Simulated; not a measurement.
Theory: DFT PBE, scalar-relativistic, plane waves, PAW. All cells share a 420 eV cutoff and Γ-centred k meshes spaced at most about 0.3 Å⁻¹ (about 0.25 or finer for metals, 2π included). No spin polarisation.

Each guess is relaxed in cell and atoms at zero pressure, on a coarse mesh first where it starts far from rest and then on a converged one. The steps can't lower the symmetry of the start, but it can rise. Energies are static (0 K, no zero-point motion).

Two unrelaxed guesses for AlB₂As₃:

Guess 1.

```
CELL_PARAMETERS angstrom
3.66254 0.00000 0.00000
-1.83127 3.17185 0.00000
0.00000 0.00000 9.03498
ATOMIC_POSITIONS crystal
Al 0.00000 0.00000 0.00000
B 0.33333 0.66667 0.66867
B 0.66667 0.33333 0.33133
As 0.33333 0.66667 0.16576
As 0.66667 0.33333 0.83424
As 0.00000 0.00000 0.50000
```

Guess 2.

```
CELL_PARAMETERS angstrom
3.64424 0.00000 0.00000
-1.82212 3.15601 0.00000
0.00000 0.00000 8.92653
ATOMIC_POSITIONS crystal
Al 0.33333 0.66667 0.66667
B 0.00000 0.00000 0.00000
B 0.66667 0.33333 0.33333
As 0.33333 0.66667 0.91667
As 0.66667 0.33333 0.58333
As 0.00000 0.00000 0.25000
```

Question: Where do they end, and which end is lower?

Answer: Guess 2 ends lower, by 0.49 eV/atom. Guess 1: P-3m1 at 17.5 Å³/atom → P-3m1 at 14.9 Å³/atom; Guess 2: P3m1 at 17.1 Å³/atom → P3m1 at 16.9 Å³/atom. Counting As atoms around Al and B (those within 1.25 times the shortest such distance or 1.15 times the sum of covalent radii; a plus sign parts nearer from farther groups; the shortest distance is added where it is long for a bond), the end of guess 1 has Al 6 from 2.9 Å, B 3+3 and the end of guess 2 has Al 4, B 4. End of guess 1. Conventional cell: a = 3.306 Å, c = 9.416 Å. Al has 6 As at 2.87 Å; around B lie 3 As at 2.14 Å and 3 As at 2.48 Å; around As on a site of symmetry 3m lie 3 B at 2.14 Å and 3 Al at 2.87 Å; 1 more site not described. End of guess 2. Conventional cell: a = 3.598 Å, c = 9.058 Å. Al is surrounded by 3 As at 2.34 Å and 1 As at 2.49 Å; around B on its first site lie 4 As at 2.08–2.18 Å; As on its first site is surrounded by 3 B at 2.18 Å and 1 Al at 2.49 Å; 3 more sites not described.

Cells without such a test can be saddle points. Shaken at random and relaxed again, the end of guess 2 came back. Neither end is the lowest form computed: that has Al and B ordered on zinc blende sites, space group I-4m2 (No. 119) and lies 30 meV/atom below the better end. Some structure types and database cells were kept out of the candidates from the start, so a known form may be missing.
